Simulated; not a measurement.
Stackings of close-packed layers of BeS (tetrahedral net, letters for double layers), each relaxed to a stress under 0.05 GPa; h and k mark layers whose two neighbours have the same or different letters; energies count from the stacking AB (P6_3mc).

Theory: DFT PBE, scalar-relativistic, plane waves, PAW.

Cutoff 420 eV, Gaussian smearing of 0.02 eV, energies at zero smearing, symmetry of each start kept, no spin polarisation.

```
                start atoms k mesh excess energy (meV/atom) spacing of like layers (Å) a (Å) gap on the mesh (eV)
            ABC (kkk)      6   9×9×3                      -6.3                       2.815  3.448                  3.24
          ABCB (hkhk)      8   9×9×2                      -3.7                       2.824  3.444                  3.68
      ABCACB (hkkhkk)     12   9×9×2                      -4.6                       2.821  3.445                  3.58
ABACBCACB (hhkkhkhkk)     18   9×9×1                      -3.9                       2.823  3.444                  3.58
        ABCBC (kkhhk)     10   9×9×2                      -4.0                       2.822  3.444                  3.45
    ABABCAB (hhhkkkh)     14   9×9×2                      -2.8                       2.826  3.443                  3.47
```

An odd mesh misses points on the zone edge, so a gap read on it can be too wide.

Cost: 6 runs of about 9.8 core-minutes in all, on Arm Neoverse N1 (shared hosts).